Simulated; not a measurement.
# 6 guesses for Y₂HfF and where they end

All numbers below come from an electronic-structure code, DFT PBE, scalar-relativistic, plane waves, PAW. Settings: cutoff 420 eV, Γ-centred meshes spaced at most about 0.3 Å⁻¹, and about 0.25 Å⁻¹ or finer for metals (2π included), Gaussian smearing. No spin polarisation in the final relaxations.

Each guess was relaxed in cell and atoms at zero pressure, within the symmetry of its start. These are static total energies at zero pressure. Coordination counts Hf or Y atoms around F (for each partner element, those within 1.25 times its shortest distance or 1.15 times the sum of covalent radii, where it is the nearest in units of that sum or under 1.3; a plus sign parts groups by distance over the sum of covalent radii; the shortest distance is added where it exceeds 1.18 times the sum of covalent radii).

| guess | made from | start group | V start (Å³/atom) | end group | V end (Å³/atom) | coordination at the end | gap on mesh (eV) | E over the lowest end (meV/atom) |
| --- | --- | --- | --- | --- | --- | --- | --- | --- |
| 1 | random cell | Cmmm | 24.1 | Cmmm | 22.7 | F 4 | 0 | 215 |
| 2 | HfGa2Ag type | P4/mmm | 18.0 | P4/mmm | 24.0 | F 8 from 3.2 Å | 0 | 628 |
| 3 | random cell | I4/mmm | 19.7 | I4/mmm | 24.8 | F 8 from 3.2 Å | 0 | 1095 |
| 4 | CsAgCl2 type | P4/nmm | 19.2 | ? | ? | ? | ? | ? |
| 5 | random cell | P4/mmm | 23.3 | P4/mmm | 26.6 | F 2 | 0 | 0 |
| 6 | random cell | P6mm | 23.6 | P6mm | 28.4 | F 2 | 0 | 733 |

Guess 4 as it starts:

```xyz
8
Lattice="4.2866 0.0000 0.0000 0.0000 4.2866 0.0000 0.0000 0.0000 8.3380" Properties=species:S:1:pos:R:3 pbc="T T T"
Y     0.0000    2.1433    5.3803
Y     2.1433    0.0000    2.9577
Y     2.1433    2.1433    0.0000
Y     0.0000    0.0000    0.0000
Hf    2.1433    0.0000    5.8760
Hf    0.0000    2.1433    2.4621
F     0.0000    2.1433    7.5131
F     2.1433    0.0000    0.8249
```

Problem. Predict the end of this guess and its energy over the lowest end.

Solution. It ends in space group P4/nmm (No. 129), with a = 4.733 Å, c = 8.645 Å, 24.2 Å³/atom and no gap. It lies 0.40 eV/atom over the lowest end, above guess 1 and below guess 2. Counting Hf or Y atoms around F, this end has F 5+1 and the lowest (guess 5) has F 2.

```
CELL_PARAMETERS angstrom
4.73350 0.00000 0.00000
0.00000 4.73350 0.00000
0.00000 0.00000 8.64463
ATOMIC_POSITIONS crystal
Y 0.00000 0.50000 0.67042
Y 0.50000 0.00000 0.32958
Y 0.50000 0.50000 0.00000
Y 0.00000 0.00000 0.00000
Hf 0.50000 0.00000 0.71822
Hf 0.00000 0.50000 0.28178
F 0.00000 0.50000 0.00769
F 0.50000 0.00000 0.99231
```

The zero of energy is the elements' standard structures at the same level (F₂ as a molecule); no fitted shifts are applied.

Problem. Is the lowest end bound against the elements?

Solution. Yes: its formation energy is −1.10 eV/atom. Whether it is stable depends on the other phases of the system, which aren't compared here.

Spin–orbit coupling, which can matter for Hf, is left out. In P4/mmm at 26.6 Å³/atom, Cmmm, P4/mmm at 24.0 Å³/atom, P6mm, I4/mmm an odd number of electrons in the primitive cell allows no gap without spin; a larger cell or a magnetic state could open one. A magnetic state wasn't ruled out in cells without spin, among them P4/mmm at 26.6 Å³/atom, Cmmm, P4/nmm, P4/mmm at 24.0 Å³/atom, P6mm and others. Cells relaxed within their symmetry can be saddle points. A lower structure may well exist outside this small set. Some types were kept out of the candidates beforehand, so the set may lack a known form.

Cost: 6 of the runs behind this (PBE cell relaxation; inputs of 4 to 8 atoms) took 27 s to 3.7 min of wall time each (median 49 s), on one thread of AMD EPYC 9R45 (Zen 5). Launch command: `dft run input.yaml --threads 1 --pin off --max-ram 2560MiB --backend cpu --events-out ev --progress --plain --runs-dir out`. The hosts were shared with other jobs. The program was a development build.
